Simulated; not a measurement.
The calculation used an electronic-structure code, DFT PBE, scalar-relativistic, plane waves, PAW. Settings: cutoff 420 eV, Γ-centred meshes spaced at most about 0.3 Å⁻¹, and about 0.25 Å⁻¹ or finer for metals (2π included), Gaussian smearing. No spin polarisation.

Temperature and zero-point effects are left out.

Question: Order these relaxed structures of HfAl3N by energy, lowest first, with the energy over the lowest of them.
A.

```cif
data_structure
_symmetry_space_group_name_H-M 'P6/mmm'
_symmetry_Int_Tables_number 191
_cell_length_a 5.6823
_cell_length_b 5.6823
_cell_length_c 4.1436
_cell_angle_alpha 90.000
_cell_angle_beta 90.000
_cell_angle_gamma 120.000
_cell_volume 115.87
loop_
_atom_site_label
_atom_site_type_symbol
_atom_site_symmetry_multiplicity
_atom_site_Wyckoff_symbol
_atom_site_fract_x
_atom_site_fract_y
_atom_site_fract_z
_atom_site_occupancy
Hf1 Hf 1 b 0.00000 0.00000 0.50000 1
Al1 Al 3 g 0.50000 0.00000 0.50000 1
N1 N 1 a 0.00000 0.00000 0.00000 1
```

B.

```cif
data_structure
_symmetry_space_group_name_H-M 'P6/mmm'
_symmetry_Int_Tables_number 191
_cell_length_a 5.1318
_cell_length_b 5.1318
_cell_length_c 4.1453
_cell_angle_alpha 90.000
_cell_angle_beta 90.000
_cell_angle_gamma 120.000
_cell_volume 94.54
loop_
_atom_site_label
_atom_site_type_symbol
_atom_site_symmetry_multiplicity
_atom_site_Wyckoff_symbol
_atom_site_fract_x
_atom_site_fract_y
_atom_site_fract_z
_atom_site_occupancy
Hf1 Hf 1 b 0.00000 0.00000 0.50000 1
Al1 Al 3 f 0.50000 0.00000 0.00000 1
N1 N 1 a 0.00000 0.00000 0.00000 1
```

C.

```cif
data_structure
_symmetry_space_group_name_H-M 'Pm-3m'
_symmetry_Int_Tables_number 221
_cell_length_a 4.1875
_cell_length_b 4.1875
_cell_length_c 4.1875
_cell_angle_alpha 90.000
_cell_angle_beta 90.000
_cell_angle_gamma 90.000
_cell_volume 73.43
loop_
_atom_site_label
_atom_site_type_symbol
_atom_site_symmetry_multiplicity
_atom_site_Wyckoff_symbol
_atom_site_fract_x
_atom_site_fract_y
_atom_site_fract_z
_atom_site_occupancy
Hf1 Hf 1 a 0.00000 0.00000 0.00000 1
Al1 Al 3 c 0.00000 0.50000 0.50000 1
N1 N 1 b 0.50000 0.50000 0.50000 1
```

Answer: C (0 meV/atom), B (289 meV/atom), A (351 meV/atom). Forms: C antiperovskite type, Pm-3m; B P6/mmm; A P6/mmm. Counting Al or Hf atoms around N (for each partner element, those within 1.25 times its shortest distance or 1.15 times the sum of covalent radii, where it is the nearest in units of that sum or under 1.3): C has N 6; B has N 2; A has N 2. All come from invented guesses. Even the lowest of the cells shown lies +0.05 eV/atom against the elements.

Spin–orbit coupling, which can matter for Hf, is left out. Cells relaxed within their symmetry can be saddle points. Some structure types and database cells were kept out of the candidates from the start, so a known form may be missing.
